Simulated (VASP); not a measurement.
NiF2:

```
Ni F
1.0
     2.54358   -1.55926    0.00000
     2.54358    1.55926    0.00000
    -0.00250    0.00000    3.58698
Ni F
1 2
Direct
  0.00000 0.00000 0.00000
  0.68790 0.68790 0.28890
  0.31210 0.31210 0.71110
```

The cell comes from a database or a generator and needn't be the stable form of this composition.

Base run:

| Item | Value |
| --- | --- |
| Program | VASP 6.6.1 |
| Functional | PBE |
| Potentials or basis | VASP PAW PBE potentials, release 64 (Ni, F) |
| Cutoff | 520 eV |
| k mesh | 7 × 7 × 5 |
| Occupations | gaussian, width 0.05 eV |
| Spin | no spin polarisation |
| Hubbard terms | Ni d U = 7 eV |

Its results: pressure 10.4 GPa; largest force 1.972 eV/Å.

Problem. The run is repeated on the same cell with these changes: spin from no spin polarisation to non-collinear spin, random start, spin-orbit coupling; further incar settings from ALGO = Normal; EDIFF = 1e-07 to ALGO = Fast; EDIFF = 1e-06. What comes out?

Solution. Pressure 12.6 GPa; net moment 0.04 μB per cell; largest force 2.015 eV/Å.

Caveats: forces of over 1 eV/Å show positions far from the minimum, so gaps and moduli don't describe the material at rest.

Wall-clock times with 3 atoms in the input: PBE+U single point, 23 s; PBE+U single point with spin-orbit coupling, 12 min. They ran on one MPI rank of Intel Xeon Platinum 8488C (Sapphire Rapids). The times give a sense of scale, and aren't a controlled comparison. The hosts were shared with other jobs, which can slow a run.
